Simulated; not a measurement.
# Al started at a second open point in cubic perovskite KTaO3, 41 atoms, charge +2

All numbers come from an electronic-structure code (PAW, plane waves, no spin–orbit coupling) at the single k point (¼, ¼, ¼) without its symmetry partners. The atoms were relaxed with PBEsol in a fixed cell; other functionals are single points on those atoms unless said otherwise. The valence top and gap of the host come from its small cell on a dense mesh, with the band extrema sought between the mesh points, lined up by the mean potential, PBEsol gap 2.13 eV, r²SCAN gap 2.63 eV. The charge correction uses an assumed dielectric constant of 200.

Cell: a = 7.971 Å, b = 7.971 Å, c = 7.971 Å, α = 90.00°, β = 90.00°, γ = 90.00°.

Nearest atoms after relaxation, from the placed atom (for vacancies from the middle of the vacant sites): O at 1.79 Å, O at 1.79 Å, O at 1.79 Å, O at 1.79 Å, K at 2.44 Å, K at 2.44 Å, Ta at 2.90 Å, Ta at 2.90 Å.

Chemical potentials μ are those of reference phases of the elements at zero temperature by the same functional (the usual solids, diamond for C, grey Sn, and the molecules H2, N2, O2, F2, Cl2, Br2 and S8).

```tsv
functional	E(defect) − E(host) − Σ nμ + q·E_VBM (eV)	monopole (eV)	alignment (eV)	formation energy at E_F = VBM (eV)	moment (μB)	wall time, shared host
PBEsol	-2.82	0.05	0.39	-2.38	1.0	15 s on NVIDIA GB300 (relaxation)
r²SCAN	-3.26	0.05	0.41	-2.80	1.0	5.7 s on NVIDIA GB300
```

Problem. How does the monopole term follow by hand for this cubic cell?

Solution. q²·α·e²/(4πε₀)/(2εL) with the Madelung constant α = 2.837 and e²/4πε₀ = 14.40 eV·Å: 4 × 2.837 × 14.40 / (2 × 200 × 7.971) = 0.05 eV.

r²SCAN one-electron levels near the gap (the ten most localised at most), from the host's valence top, not corrected for the charge's images:

```tsv
level (eV)	spin	filling	atoms sharing it	element of the atom with most weight
-0.21	down	1.00	21.4	spread
-0.20	up	1.00	21.4	spread
-0.14	down	1.00	20.3	spread
-0.14	down	1.00	21.9	spread
-0.13	up	1.00	20.4	spread
-0.13	down	1.00	21.6	spread
-0.13	up	1.00	21.7	spread
-0.12	up	1.00	21.6	spread
-0.06	down	1.00	11.7	O
-0.06	up	1.00	12.4	spread
```

The charge may sit partly in a band of the host, at the cell's one k point and not at the band edge; then the formation energy is too high and the charge correction doesn't apply as it stands.

All elements are taken at their own reference at once; growth conditions shift these energies, within the limits that competing phases set.

The ideal cubic host may itself distort, and that gain is in these energies.

One k point and a cell of this size can leave errors of several tenths of an eV in such numbers.
